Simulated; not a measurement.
Is this Cd4Te3Se structure a true minimum?

The structure comes from a generated guess, relaxed at this level; another structure or a mixture of phases may lie lower.

Level of theory: DFT PBE, scalar-relativistic, plane waves, PAW. Settings: cutoff 420 eV, Γ-centred mesh 12×12×4 on the computed 8-atom cell, Gaussian smearing of 0.02 eV; no spin polarisation.

The cell below (8 atoms, space group P3m1 (No. 156)) is relaxed within its symmetry.

```
Cd Te Se
1.0
     4.60455    0.00000    0.00000
    -2.30228    3.98766    0.00000
     0.00000    0.00000   15.07150
Cd Te Se
4 3 1
Direct
  0.66667 0.33333 0.23933
  0.66667 0.33333 0.75405
  0.33333 0.66667 0.49691
  0.33333 0.66667 0.01108
  0.66667 0.33333 0.42998
  0.66667 0.33333 0.94400
  0.33333 0.66667 0.68695
  0.33333 0.66667 0.18942
```

For the test it was strained at random (σ = 1.5 % a component), the atoms were moved at random (σ = 0.15 Å), and all was relaxed again on a coarse 3×3×1 mesh (in the run’s order of axes) with 0.10 eV smearing, with no symmetry imposed.

These runs have no spin–orbit coupling, which can matter for Te.

Problem. What happens?

Solution. It returns, within 2 meV/atom of the unmoved cell on that mesh and with the same symmetry when read at 0.1 Å (Cm at 0.01 Å, so small strains and shifts remain). No instability shows in this cell; modes of other wave vectors, which need another repeat, aren't tested.

Wall times with 8 atoms in the input, where recorded: PBE single point, 2 s; PBE cell relaxation (2 runs), 25 s to 1.9 min each. They ran on 4 threads of Arm Neoverse V2. Launch command: `dft run input.yaml --threads 4 --pin off --max-ram 8192MiB --backend cpu --events-out ev --progress --plain --runs-dir out`. This isn't a like-for-like benchmark. The hosts were shared with other jobs. The program was a development build.
